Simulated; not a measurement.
This is a relaxation of cell and atoms with the program on ZrTi₃O₈ on the sites of tetragonal HfO2 (relaxed group Pmm2); the level of theory is r2SCAN. The starting cell comes from a relaxation with PBE.

```yaml
crystal:
  lattice:
    - [3.7992378696, 0.0, 0.0]
    - [0.0, 6.2227601512, 0.0]
    - [0.0, 0.0, 6.4264654931]
  atoms:
    - { symbol: Zr, position: [0.5, 0.0, 0.5643552644] }
    - { symbol: Ti, position: [0.0, 0.7473642207, -0.0718865304] }
    - { symbol: O, position: [0.5, 0.727555637, 0.4060247785] }
    - { symbol: O, position: [0.0, 0.0, 0.0820793899] }
    - { symbol: O, position: [0.0, 0.0, 0.6793099443] }
    - { symbol: O, position: [0.5, 0.7485584498, 0.834152281] }
    - { symbol: Ti, position: [0.5, 0.5, 0.5789361497] }
    - { symbol: Ti, position: [0.0, 0.2526357793, -0.0718865304] }
    - { symbol: O, position: [0.5, 0.272444363, 0.4060247785] }
    - { symbol: O, position: [0.0, 0.5, 0.0818170023] }
    - { symbol: O, position: [0.0, 0.5, 0.6769211912] }
    - { symbol: O, position: [0.5, 0.2514415502, 0.834152281] }
kpoints:
  mp_grid: { grid: [6, 4, 4] }
hamiltonian:
  xc: r2scan
scf:
  occupations: { method: fermi_dirac, width: 0.02 }
relax:
  f_tol: 0.005
  cell: {}
```

Of the 14 recorded frames of the trajectory, 13 are shown, each with positions in Å and forces in eV/Å. Some frames, the last among them, repeat a geometry solved again on a basis re-selected at its cell; pressure is positive in compression.

Step 1: energy 0.0 meV/atom from step 1, largest force component 0.260 eV/Å, pressure -3.99 GPa
```xyz
12
Lattice="3.7992 0.0000 0.0000 0.0000 6.2228 0.0000 0.0000 0.0000 6.4265" Properties=species:S:1:pos:R:3:forces:R:3 pbc="T T T"
Zr    1.8996    0.0000    3.6268    0.0000    0.0000   -0.0366
Ti    0.0000    4.6507   -0.4620    0.0000   -0.0175    0.0464
O     1.8996    4.5274    2.6093    0.0000   -0.0915    0.2503
O     0.0000    0.0000    0.5275    0.0000    0.0000   -0.2191
O     0.0000    0.0000    4.3656    0.0000    0.0000    0.1053
O     1.8996    4.6581    5.3607    0.0000   -0.0276   -0.0734
Ti    1.8996    3.1114    3.7205    0.0000    0.0000   -0.1209
Ti    0.0000    1.5721   -0.4620    0.0000    0.0175    0.0464
O     1.8996    1.6954    2.6093    0.0000    0.0915    0.2503
O     0.0000    3.1114    0.5258    0.0000    0.0000   -0.2598
O     0.0000    3.1114    4.3502    0.0000    0.0000    0.0845
O     1.8996    1.5647    5.3607    0.0000    0.0276   -0.0734
```

Step 2: energy -9.2 meV/atom from step 1, largest force component 0.209 eV/Å, pressure -0.22 GPa
```xyz
12
Lattice="3.7709 0.0000 0.0000 0.0000 6.1839 0.0000 0.0000 0.0000 6.1144" Properties=species:S:1:pos:R:3:forces:R:3 pbc="T T T"
Zr    1.8854    0.0000    3.3948    0.0000    0.0000   -0.2093
Ti    0.0000    4.6222   -0.3873    0.0000   -0.1281    0.0283
O     1.8854    4.4982    2.3814    0.0000   -0.1345    0.0349
O     0.0000    0.0000    0.6019    0.0000    0.0000    0.1068
O     0.0000    0.0000    4.1420    0.0000    0.0000    0.1416
O     1.8854    4.6295    5.1152    0.0000   -0.0318    0.0020
Ti    1.8854    3.0920    3.4906    0.0000    0.0000    0.0243
Ti    0.0000    1.5617   -0.3873    0.0000    0.1281    0.0283
O     1.8854    1.6858    2.3814    0.0000    0.1345    0.0349
O     0.0000    3.0920    0.5981    0.0000    0.0000   -0.1986
O     0.0000    3.0920    4.1262    0.0000    0.0000    0.0044
O     1.8854    1.5544    5.1152    0.0000    0.0318    0.0020
```

Step 3: energy -13.1 meV/atom from step 1, largest force component 0.433 eV/Å, pressure +2.17 GPa
```xyz
12
Lattice="3.7570 0.0000 0.0000 0.0000 6.2177 0.0000 0.0000 0.0000 5.8001" Properties=species:S:1:pos:R:3:forces:R:3 pbc="T T T"
Zr    1.8785    0.0000    3.1529    0.0000    0.0000   -0.3484
Ti    0.0000    4.6498   -0.3190    0.0000   -0.2433    0.0541
O     1.8785    4.5118    2.1744    0.0000   -0.0224   -0.1578
O     0.0000    0.0000    0.6657    0.0000    0.0000    0.4334
O     0.0000    0.0000    3.9179    0.0000    0.0000    0.0691
O     1.8785    4.6591    4.8669    0.0000   -0.0005    0.0383
Ti    1.8785    3.1088    3.2763    0.0000    0.0000    0.1449
Ti    0.0000    1.5679   -0.3190    0.0000    0.2433    0.0541
O     1.8785    1.7058    2.1744    0.0000    0.0224   -0.1578
O     0.0000    3.1088    0.6370    0.0000    0.0000   -0.0361
O     0.0000    3.1088    3.9061    0.0000    0.0000   -0.1326
O     1.8785    1.5586    4.8669    0.0000    0.0005    0.0383
```

Step 4: energy -15.3 meV/atom from step 1, largest force component 0.314 eV/Å, pressure +1.31 GPa
```xyz
12
Lattice="3.7495 0.0000 0.0000 0.0000 6.2440 0.0000 0.0000 0.0000 5.7236" Properties=species:S:1:pos:R:3:forces:R:3 pbc="T T T"
Zr    1.8748    0.0000    3.0703    0.0000    0.0000   -0.2038
Ti    0.0000    4.6701   -0.2914    0.0000   -0.1234   -0.0188
O     1.8748    4.5210    2.1136    0.0000    0.0503   -0.0981
O     0.0000    0.0000    0.7063    0.0000    0.0000    0.3138
O     0.0000    0.0000    3.8636    0.0000    0.0000    0.0413
O     1.8748    4.6845    4.8065    0.0000   -0.0099    0.0153
Ti    1.8748    3.1220    3.2221    0.0000    0.0000    0.1750
Ti    0.0000    1.5739   -0.2914    0.0000    0.1234   -0.0188
O     1.8748    1.7230    2.1136    0.0000   -0.0503   -0.0981
O     0.0000    3.1220    0.6478    0.0000    0.0000   -0.0278
O     0.0000    3.1220    3.8505    0.0000    0.0000   -0.0958
O     1.8748    1.5595    4.8065    0.0000    0.0099    0.0153
```

Step 5: energy -16.6 meV/atom from step 1, largest force component 0.137 eV/Å, pressure -0.74 GPa
```xyz
12
Lattice="3.7227 0.0000 0.0000 0.0000 6.3220 0.0000 0.0000 0.0000 5.6698" Properties=species:S:1:pos:R:3:forces:R:3 pbc="T T T"
Zr    1.8613    0.0000    2.9858    0.0000    0.0000   -0.0958
Ti    0.0000    4.7332   -0.2686    0.0000    0.0414    0.0916
O     1.8613    4.5635    2.0765    0.0000    0.0614   -0.0110
O     0.0000    0.0000    0.7628    0.0000    0.0000   -0.0238
O     0.0000    0.0000    3.8353    0.0000    0.0000   -0.0436
O     1.8613    4.7528    4.7531    0.0000   -0.0223    0.0986
Ti    1.8613    3.1610    3.1954    0.0000    0.0000   -0.1367
Ti    0.0000    1.5888   -0.2686    0.0000   -0.0414    0.0916
O     1.8613    1.7585    2.0765    0.0000   -0.0614   -0.0110
O     0.0000    3.1610    0.6310    0.0000    0.0000    0.0574
O     0.0000    3.1610    3.8164    0.0000    0.0000   -0.1163
O     1.8613    1.5691    4.7531    0.0000    0.0223    0.0986
```

Step 6 (rejected): energy -16.8 meV/atom from step 1, largest force component 0.173 eV/Å, pressure +0.66 GPa
```xyz
12
Lattice="3.7017 0.0000 0.0000 0.0000 6.3394 0.0000 0.0000 0.0000 5.4965" Properties=species:S:1:pos:R:3:forces:R:3 pbc="T T T"
Zr    1.8508    0.0000    2.8309    0.0000    0.0000    0.0712
Ti    0.0000    4.7492   -0.2157    0.0000   -0.0507    0.0788
O     1.8508    4.5727    1.9427    0.0000   -0.0190    0.0201
O     0.0000    0.0000    0.8334    0.0000    0.0000   -0.0865
O     0.0000    0.0000    3.7098    0.0000    0.0000    0.1727
O     1.8508    4.7678    4.6233    0.0000   -0.0126   -0.0909
Ti    1.8508    3.1697    3.0632    0.0000    0.0000   -0.0382
Ti    0.0000    1.5902   -0.2157    0.0000    0.0507    0.0788
O     1.8508    1.7667    1.9427    0.0000    0.0190    0.0201
O     0.0000    3.1697    0.6651    0.0000    0.0000   -0.1482
O     0.0000    3.1697    3.6795    0.0000    0.0000    0.0131
O     1.8508    1.5716    4.6233    0.0000    0.0126   -0.0909
```

Step 8: energy -17.5 meV/atom from step 1, largest force component 0.060 eV/Å, pressure +0.11 GPa
```xyz
12
Lattice="3.7055 0.0000 0.0000 0.0000 6.3292 0.0000 0.0000 0.0000 5.5956" Properties=species:S:1:pos:R:3:forces:R:3 pbc="T T T"
Zr    1.8528    0.0000    2.9198    0.0000    0.0000    0.0269
Ti    0.0000    4.7430   -0.2381    0.0000   -0.0605   -0.0297
O     1.8528    4.5718    2.0144    0.0000    0.0267   -0.0321
O     0.0000    0.0000    0.7972    0.0000    0.0000    0.0514
O     0.0000    0.0000    3.7905    0.0000    0.0000   -0.0072
O     1.8528    4.7538    4.7001    0.0000    0.0190   -0.0017
Ti    1.8528    3.1646    3.1273    0.0000    0.0000    0.0424
Ti    0.0000    1.5862   -0.2381    0.0000    0.0605   -0.0297
O     1.8528    1.7574    2.0144    0.0000   -0.0267   -0.0321
O     0.0000    3.1646    0.6441    0.0000    0.0000    0.0131
O     0.0000    3.1646    3.7462    0.0000    0.0000    0.0004
O     1.8528    1.5754    4.7001    0.0000   -0.0190   -0.0017
```

Step 9: energy -17.6 meV/atom from step 1, largest force component 0.073 eV/Å, pressure +0.05 GPa
```xyz
12
Lattice="3.7030 0.0000 0.0000 0.0000 6.3358 0.0000 0.0000 0.0000 5.5812" Properties=species:S:1:pos:R:3:forces:R:3 pbc="T T T"
Zr    1.8515    0.0000    2.9133    0.0000    0.0000   -0.0734
Ti    0.0000    4.7465   -0.2345    0.0000    0.0294    0.0252
O     1.8515    4.5787    2.0027    0.0000   -0.0272    0.0205
O     0.0000    0.0000    0.8040    0.0000    0.0000   -0.0239
O     0.0000    0.0000    3.7828    0.0000    0.0000    0.0149
O     1.8515    4.7614    4.6865    0.0000   -0.0159    0.0071
Ti    1.8515    3.1679    3.1145    0.0000    0.0000   -0.0301
Ti    0.0000    1.5893   -0.2345    0.0000   -0.0294    0.0252
O     1.8515    1.7571    2.0027    0.0000    0.0272    0.0205
O     0.0000    3.1679    0.6464    0.0000    0.0000    0.0027
O     0.0000    3.1679    3.7355    0.0000    0.0000    0.0043
O     1.8515    1.5744    4.6865    0.0000    0.0159    0.0071
```

Step 10: energy -17.6 meV/atom from step 1, largest force component 0.014 eV/Å, pressure -0.05 GPa
```xyz
12
Lattice="3.7037 0.0000 0.0000 0.0000 6.3356 0.0000 0.0000 0.0000 5.5828" Properties=species:S:1:pos:R:3:forces:R:3 pbc="T T T"
Zr    1.8518    0.0000    2.9093    0.0000    0.0000    0.0080
Ti    0.0000    4.7469   -0.2338    0.0000   -0.0086   -0.0138
O     1.8518    4.5767    2.0038    0.0000    0.0022   -0.0022
O     0.0000    0.0000    0.8041    0.0000    0.0000    0.0062
O     0.0000    0.0000    3.7830    0.0000    0.0000   -0.0047
O     1.8518    4.7599    4.6884    0.0000    0.0019    0.0055
Ti    1.8518    3.1678    3.1169    0.0000    0.0000    0.0114
Ti    0.0000    1.5887   -0.2338    0.0000    0.0086   -0.0138
O     1.8518    1.7589    2.0038    0.0000   -0.0022   -0.0022
O     0.0000    3.1678    0.6466    0.0000    0.0000    0.0018
O     0.0000    3.1678    3.7375    0.0000    0.0000   -0.0018
O     1.8518    1.5757    4.6884    0.0000   -0.0019    0.0055
```

Step 11: energy -17.6 meV/atom from step 1, largest force component 0.003 eV/Å, pressure 0.00 GPa
```xyz
12
Lattice="3.7035 0.0000 0.0000 0.0000 6.3344 0.0000 0.0000 0.0000 5.5847" Properties=species:S:1:pos:R:3:forces:R:3 pbc="T T T"
Zr    1.8517    0.0000    2.9110    0.0000    0.0000   -0.0011
Ti    0.0000    4.7458   -0.2348    0.0000   -0.0023   -0.0034
O     1.8517    4.5758    2.0052    0.0000    0.0006    0.0004
O     0.0000    0.0000    0.8033    0.0000    0.0000    0.0027
O     0.0000    0.0000    3.7840    0.0000    0.0000   -0.0020
O     1.8517    4.7591    4.6901    0.0000    0.0008    0.0019
Ti    1.8517    3.1672    3.1186    0.0000    0.0000    0.0013
Ti    0.0000    1.5886   -0.2348    0.0000    0.0023   -0.0034
O     1.8517    1.7586    2.0052    0.0000   -0.0006    0.0004
O     0.0000    3.1672    0.6465    0.0000    0.0000    0.0010
O     0.0000    3.1672    3.7390    0.0000    0.0000    0.0004
O     1.8517    1.5754    4.6901    0.0000   -0.0008    0.0019
```

Step 12: energy -16.3 meV/atom from step 1, largest force component 0.004 eV/Å, pressure +0.03 GPa
```xyz
12
Lattice="3.7035 0.0000 0.0000 0.0000 6.3344 0.0000 0.0000 0.0000 5.5847" Properties=species:S:1:pos:R:3:forces:R:3 pbc="T T T"
Zr    1.8517    0.0000    2.9110    0.0000    0.0000   -0.0024
Ti    0.0000    4.7458   -0.2348    0.0000   -0.0016   -0.0038
O     1.8517    4.5758    2.0052    0.0000    0.0018   -0.0016
O     0.0000    0.0000    0.8033    0.0000    0.0000    0.0041
O     0.0000    0.0000    3.7840    0.0000    0.0000   -0.0027
O     1.8517    4.7591    4.6901    0.0000    0.0008    0.0028
Ti    1.8517    3.1672    3.1186    0.0000    0.0000    0.0037
Ti    0.0000    1.5886   -0.2348    0.0000    0.0016   -0.0038
O     1.8517    1.7586    2.0052    0.0000   -0.0018   -0.0016
O     0.0000    3.1672    0.6465    0.0000    0.0000    0.0031
O     0.0000    3.1672    3.7390    0.0000    0.0000   -0.0004
O     1.8517    1.5754    4.6901    0.0000   -0.0008    0.0028
```

Step 13: energy -16.3 meV/atom from step 1, largest force component 0.003 eV/Å, pressure +0.01 GPa
```xyz
12
Lattice="3.7033 0.0000 0.0000 0.0000 6.3359 0.0000 0.0000 0.0000 5.5816" Properties=species:S:1:pos:R:3:forces:R:3 pbc="T T T"
Zr    1.8517    0.0000    2.9084    0.0000    0.0000   -0.0027
Ti    0.0000    4.7469   -0.2339    0.0000   -0.0033   -0.0017
O     1.8517    4.5768    2.0031    0.0000    0.0002    0.0004
O     0.0000    0.0000    0.8043    0.0000    0.0000    0.0031
O     0.0000    0.0000    3.7818    0.0000    0.0000    0.0004
O     1.8517    4.7603    4.6878    0.0000    0.0002    0.0000
Ti    1.8517    3.1679    3.1164    0.0000    0.0000    0.0009
Ti    0.0000    1.5890   -0.2339    0.0000    0.0033   -0.0017
O     1.8517    1.7590    2.0031    0.0000   -0.0002    0.0004
O     0.0000    3.1679    0.6467    0.0000    0.0000    0.0002
O     0.0000    3.1679    3.7365    0.0000    0.0000    0.0007
O     1.8517    1.5756    4.6878    0.0000   -0.0002    0.0000
```

Step 14: energy -16.3 meV/atom from step 1, largest force component 0.003 eV/Å, pressure +0.01 GPa
```xyz
12
Lattice="3.7033 0.0000 0.0000 0.0000 6.3359 0.0000 0.0000 0.0000 5.5816" Properties=species:S:1:pos:R:3:forces:R:3 pbc="T T T"
Zr    1.8517    0.0000    2.9084    0.0000    0.0000   -0.0026
Ti    0.0000    4.7469   -0.2339    0.0000   -0.0033   -0.0017
O     1.8517    4.5768    2.0031    0.0000    0.0002    0.0004
O     0.0000    0.0000    0.8043    0.0000    0.0000    0.0031
O     0.0000    0.0000    3.7818    0.0000    0.0000    0.0004
O     1.8517    4.7603    4.6878    0.0000    0.0002    0.0000
Ti    1.8517    3.1679    3.1164    0.0000    0.0000    0.0010
Ti    0.0000    1.5890   -0.2339    0.0000    0.0033   -0.0017
O     1.8517    1.7590    2.0031    0.0000   -0.0002    0.0004
O     0.0000    3.1679    0.6467    0.0000    0.0000    0.0002
O     0.0000    3.1679    3.7365    0.0000    0.0000    0.0007
O     1.8517    1.5756    4.6878    0.0000   -0.0002    0.0000
```

In 12 steps the volume changed by -13.8 %; between the first SCF and the last, each on a basis chosen for its cell, the energy fell by 16.3 meV an atom. At the end: it is orthorhombic, Pmm2 (No. 25); conventional cell a = 3.703 Å, b = 6.336 Å, c = 5.582 Å, 10.91 Å³ an atom. Zr is surrounded by 6 O at 1.98–2.38 Å; Ti is surrounded by 6 O at 1.81–2.26 Å; O is surrounded by 1 Ti at 1.80 Å and 1 Zr at 1.98 Å; O is surrounded by 2 Ti at 1.90 Å; O is surrounded by 2 Zr at 2.05 Å and 2 Ti at 2.23 Å; O is surrounded by 3 Ti at 1.97–2.24 Å and 1 Zr at 2.38 Å; Ti is surrounded by 6 O at 1.80–2.24 Å; O is surrounded by 2 Ti at 1.81 Å (further sites aren't listed).

It took 64 s on 1 × NVIDIA H100 80GB HBM3 with 2 threads of AMD EPYC 7R13 Processor (Zen 3), on a shared host, load about 1.3 per core; peak host memory 1.3 GiB.

Note: simulated data, non-magnetic, for a generated structure that need not be the stable one.
